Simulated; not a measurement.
# Structure optimisation: manganese, hcp

All numbers below come from an electronic-structure code, DFT, RPBE, plane waves (420 eV) with PAW, scalar-relativistic. (PAW data from PBE, frozen cores regenerated.)

k-point mesh 14×14×8, Fermi-Dirac smearing 0.1 eV, no spin polarisation. Cell and atoms relax.

Starting structure:

```yaml
crystal:
  lattice:
    - [2.5517868831, 0.0, 0.0]
    - [-1.2758934415, 2.2099122658, 0.0]
    - [0.0, 0.0, 4.1670679801]
  atoms:
    - { symbol: Mn, position: [0.3333333333, 0.6666666667, 0.25] }
    - { symbol: Mn, position: [0.6666666667, 0.3333333333, 0.75] }
hamiltonian:
  xc: rpbe
  pseudopotentials:
    kind: paw
    paw:
      Mn: "pseudopotentials/Mn.paw"
basis:
  ecutwfc: 420
  fft_grid_basis: typed
kpoints:
  mp_grid: { grid: [14, 14, 8], shift: [0, 0, 0] }
magnetization:
  spin_polarized: false
scf:
  occupations: { method: fermi_dirac, width: 0.1 }
relax:
  max_steps: 60
  f_tol: 0.01
  cell: {}
output:
  write_density: true
  write_potential: true
  elf: true
  volumetric_format: npy
```

What cell does the relaxation end in?

P6_3/mmc with a = 2.500 Å, c = 4.042 Å (c/a = 1.617); 10.94 Å³ per atom against 11.75 at the start (-6.9 %).

How much energy does the relaxation gain?

43.6 meV per atom.

Path of the relaxation (the plane waves are chosen anew near the end, which can shift the energy a little):

```
step  E − E(final) (meV/atom)  V (Å³/atom)  P (GPa)  max force (eV/Å)
   0                    43.56       11.750   -15.93             0.000
   1                     2.20       11.121    -4.16             0.000
   2                    -0.38       10.914     0.62             0.000
   3                    -0.42       10.940    -0.01             0.000
   4                    -0.42       10.940     0.00             0.000
   5                     0.00       10.940     0.04             0.000
```

Spin polarisation is off here; a magnetic state may lie lower.

Timing: the RPBE relaxation behind this (2 atoms in its input) needed 10 s of wall time on 2 threads (processor not recorded). The program was a development build.
